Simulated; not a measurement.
Level of theory: DFT PBE, scalar-relativistic, plane waves, PAW. Settings: cutoff 420 eV, Γ-centred meshes spaced at most about 0.3 Å⁻¹, and about 0.25 Å⁻¹ or finer for metals (2π included), Gaussian smearing. No spin polarisation.

Temperature and zero-point effects are left out.

Question: Which of these relaxed structures of Sn2Bi2O is the lowest in energy?
A.

```cif
data_structure
_symmetry_space_group_name_H-M 'P4/nmm:1'
_symmetry_Int_Tables_number 129
_cell_length_a 3.7535
_cell_length_b 3.7535
_cell_length_c 19.6291
_cell_angle_alpha 90.000
_cell_angle_beta 90.000
_cell_angle_gamma 90.000
_cell_volume 276.54
loop_
_atom_site_label
_atom_site_type_symbol
_atom_site_symmetry_multiplicity
_atom_site_Wyckoff_symbol
_atom_site_fract_x
_atom_site_fract_y
_atom_site_fract_z
_atom_site_occupancy
Sn1 Sn 2 c 0.00000 0.50000 0.05381 1
Sn2 Sn 2 c 0.50000 0.00000 0.31305 1
Bi1 Bi 2 c 0.50000 0.00000 0.15853 1
Bi2 Bi 2 c 0.00000 0.50000 0.43008 1
O1 O 2 b 0.00000 0.00000 0.50000 1
```

B.

```cif
data_structure
_symmetry_space_group_name_H-M 'Amm2'
_symmetry_Int_Tables_number 38
_cell_length_a 5.8585
_cell_length_b 7.6162
_cell_length_c 6.7163
_cell_angle_alpha 90.000
_cell_angle_beta 90.000
_cell_angle_gamma 90.000
_cell_volume 299.68
loop_
_atom_site_label
_atom_site_type_symbol
_atom_site_symmetry_multiplicity
_atom_site_Wyckoff_symbol
_atom_site_fract_x
_atom_site_fract_y
_atom_site_fract_z
_atom_site_occupancy
Sn1 Sn 4 d 0.00000 0.75107 0.47757 1
Bi1 Bi 4 e 0.50000 0.20200 0.73701 1
O1 O 2 a 0.00000 0.00000 0.07075 1
```

Answer: B. The other, A, lies 123 meV/atom higher. Forms: B Amm2; A P4/nmm. Counting Bi or Sn atoms around O (for each partner element, those within 1.25 times its shortest distance or 1.15 times the sum of covalent radii, where it is the nearest in units of that sum or under 1.3): B has O 2; A has O 4. Origin: A, invented; B, invented, then shaken at random and relaxed again.

Spin–orbit coupling, which can matter for Bi, is left out. Cells relaxed within their symmetry can be saddle points. Some structure types and database cells were kept out of the candidates from the start, so a known form may be missing.
